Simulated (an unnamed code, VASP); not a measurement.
**Two plane-wave programs on CsI**

```
Cs I
1.0
     6.27828    0.00000    0.00000
    -3.13914    5.74630    0.00000
     0.00000    0.00000    7.73144
Cs I
2 2
Direct
  0.33810 0.67619 0.25000
  0.66190 0.32381 0.75000
  0.66281 0.32562 0.25000
  0.33719 0.67438 0.75000
```

Change from the starting cell: uniaxial_x strain -5.4%.

Alike in both runs: task single point; functional r2SCAN; k mesh 6 × 6 × 4; no spin polarisation.

```csv
,VASP,unnamed code
version,VASP 6.6.1,unnamed code
potentials or method,"VASP PAW PBE potentials, release 64 (Cs_sv, I)","plane waves, PAW"
plane-wave cutoff (eV),520,500
occupations,"gaussian, width 0.01 eV",fixed
valence electrons in the cell,32,52
```

|  | VASP | unnamed code | unnamed code less VASP |
| --- | --- | --- | --- |
| gap on the k mesh at the Fermi level (eV) | 4.36 | 4.38 | +0.013 |
| pressure (GPa) | 0.4 | 0.4 | -0.02 |
| largest component of the traceless stress (GPa) | 0.31 | 0.31 | 0.000 |

The two sets of potentials don't hold the same shells in valence.

Caveats: the PAW data sets were made with another functional, which shifts forces and pressure a little (VASP); spin-orbit coupling is left out, which moves the levels of the heavy elements. A k mesh can miss the band edges.

Cost of the runs:

- unnamed code: 30 s of wall time on 4 threads (processor not recorded), started by `dft run input.yaml --threads 4 --pin off --max-ram 3686MiB --backend cpu --events-out ev --progress --plain --runs-dir out`.

Each time is that of a single run on a host shared with other jobs, which can slow it. A run may also have computed things that aren't shown. The unnamed code was a development build.
